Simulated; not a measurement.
Level of theory: DFT PBE, scalar-relativistic, plane waves, PAW. Settings: cutoff 420 eV, Γ-centred meshes spaced at most about 0.3 Å⁻¹, and about 0.25 Å⁻¹ or finer for metals (2π included), Gaussian smearing. No spin polarisation.

Temperature and zero-point effects are left out.

Two forms of SiAgBr₆ were relaxed alike.

A.

```xyz
8
Lattice="0.0000 5.2586 5.2586 5.2586 0.0000 5.2586 5.2586 5.2586 0.0000" Properties=species:S:1:pos:R:3 pbc="T T T"
Si    5.2586    5.2586    5.2586
Ag    0.0000    0.0000    0.0000
Br    2.8401    5.2586    5.2586
Br    5.2586    2.8401    5.2586
Br    5.2586    5.2586    2.8401
Br    7.6770    5.2586    5.2586
Br    5.2586    7.6770    5.2586
Br    5.2586    5.2586    7.6770
```

B.

```xyz
8
Lattice="8.1869 0.0000 0.0000 0.0000 8.1869 0.0000 0.0000 0.0000 8.1869" Properties=species:S:1:pos:R:3 pbc="T T T"
Si    4.0935    4.0935    4.0935
Ag    0.0000    0.0000    0.0000
Br    6.4868    4.0935    4.0935
Br    1.7001    4.0935    4.0935
Br    4.0935    6.4868    4.0935
Br    4.0935    1.7001    4.0935
Br    4.0935    4.0935    6.4868
Br    4.0935    4.0935    1.7001
```

Question: Which is lower in energy, and by how much?

Answer: A is lower, by 299 meV/atom. A has space group Fm-3m (No. 225), 36.4 Å³/atom and no gap on its mesh; B has space group Pm-3m (No. 221), 68.6 Å³/atom and no gap. Counting Br atoms around Ag and Si (those within 1.25 times the shortest such distance or 1.15 times the sum of covalent radii; the shortest distance is added where it is long for a bond), A has Si 6, Ag 6 and B has Si 6, Ag 24 from 6.0 Å. Both come from invented guesses.

Weakly bound directions are ill-defined at this level, which has no dispersion term (Pm-3m), and this can change margins and order among such cells. In Fm-3m, Pm-3m an odd number of electrons in the primitive cell allows no gap without spin; a larger cell or a magnetic state could open one. A magnetic state wasn't ruled out in cells without spin, among them Fm-3m, Pm-3m. Cells relaxed within their symmetry can be saddle points.
